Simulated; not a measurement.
Crystal: TiAs.

```
Ti As
1.0
     3.58633    0.00000    0.00000
     0.00000    3.58633    0.00000
     0.00000    0.00000    2.80932
Ti As
1 1
Cartesian
  0.0000 0.0000 0.0000
  1.7932 1.7932 0.0000
```

The cell was built by a generator and needn't be a form met in nature.

```yaml
Program: an electronic-structure code
Task: relaxation of cell and atoms
Functional: RPBE
Dispersion: D4
Potentials_or_basis: built-in PAW
Cutoff: "420 eV (not typed: the program's choice for these potentials)"
k_mesh: 8 × 8 × 9
Occupations: fermi-dirac, width 0.05 eV
Spin: no spin polarisation
```

At the start: volume 18.07 Å³/atom.

Where does the relaxation end?

It ends after 5 steps and the volume is 18.43 Å³/atom (+2.0 %); space group P4/mmm (No. 123, to 0.05 Å).

The path:
| step | energy change (eV) | largest force (eV/Å) | volume (Å³) |
| --- | --- | --- | --- |
| 1 | 0.0000 | 0.0000 | 36.13 |
| 2 | -0.0040 | 0.0000 | 37.17 |
| 3 | -0.0053 | 0.0000 | 36.87 |
| 4 | -0.0053 | 0.0000 | 36.86 |
| 5 | -0.0054 | 0.0000 | 36.86 |

Final structure:
```
CELL_PARAMETERS angstrom
3.59626 0.00000 0.00000
0.00000 3.59626 0.00000
0.00000 0.00000 2.84998
ATOMIC_POSITIONS crystal
Ti 0.00000 0.00000 0.00000
As 0.50000 0.50000 0.00000
```

Caveat: the plane-wave basis is chosen anew once the cell has moved, so the energies of steps on either side of that aren't comparable; pairwise dispersion overbinds metals, which lowers pressure and volume; the PAW data sets come from PBE, with cores solved anew for the run's functional, which leaves a small shift of forces and pressure.

The RPBE+D4 cell relaxation behind this (2 atoms in its input) needed 8.9 s of wall time on 2 threads of Arm Neoverse V1, with a peak memory of 0.36 GiB. Launch command: `dft run input.yaml --threads 2 --pin off --max-ram 5632MiB --backend cpu --events-out ev --progress --plain --runs-dir out`. The host was shared, and the program was a development build.
